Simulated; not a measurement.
Computed with an electronic-structure code, DFT PBE, scalar-relativistic, plane waves, PAW. All cells share a 420 eV cutoff and Γ-centred k meshes spaced at most about 0.3 Å⁻¹ (about 0.25 or finer for metals, 2π included). No spin polarisation in the final relaxations.

Temperature and zero-point effects are left out.

Two relaxed structures of Tl₃C:

1.

Space group Fm-3m (No. 225). a = 7.327 Å, b = 7.327 Å, c = 7.327 Å, α = 90.00°, β = 90.00°, γ = 90.00°
```tsv
atom	site	symmetry	x	y	z
Tl	4b	m-3m	0.5000	0.0000	0.0000
Tl	8c	-43m	0.2500	0.2500	0.7500
C	4a	m-3m	0.0000	0.0000	0.0000
```

2.

Space group P6_3/mmc (No. 194). a = 8.608 Å, b = 8.608 Å, c = 3.447 Å, α = 90.00°, β = 90.00°, γ = 120.00°
```
atom  site  symmetry       x       y       z
  Tl    6h       mm2  0.4066  0.2033  0.7500
   C    2d      -6m2  0.6667  0.3333  0.2500
```

**Question.** Which is lower in energy, and by how much?

**Answer.** Cell 2 is lower, by 0.31 eV/atom. Cell 1 has the BiF3 (D0_3) type, space group Fm-3m (No. 225), 24.6 Å³/atom and no gap on its mesh; cell 2 has space group P6_3/mmc (No. 194), 27.6 Å³/atom and no gap. Counting Tl atoms around C (those within 1.25 times the shortest such distance or 1.15 times the sum of covalent radii; a plus sign parts nearer from farther groups; the shortest distance is added where it is long for a bond), cell 1 has C 8+6 from 3.2 Å and cell 2 has C 6. The lower one is the more open, so pressure narrows the difference. Even the lower one lies +1.07 eV/atom against the reference forms of the elements (uncorrected), so neither is stable at this level. Both come from invented guesses. A third cell relaxed alike, in P-6m2, lies 7 meV/atom below the lower of the two.

Spin–orbit coupling, which can matter for Tl, is left out. In Fm-3m an odd number of electrons in the primitive cell allows no gap without spin; a larger cell or a magnetic state could open one. A magnetic state wasn't ruled out in cells without spin, among them Fm-3m. Cells relaxed within their symmetry can be saddle points.

Timing: 3 of the runs behind this (PBE cell relaxation; inputs of 4 to 8 atoms) took 37 s to 3.2 min of wall time each, on one thread of Arm Neoverse V1. Launch command: `dft run input.yaml --threads 1 --pin off --max-ram 2560MiB --backend cpu --events-out ev --progress --plain --runs-dir out`. The hosts were shared with other jobs. The program was a development build.
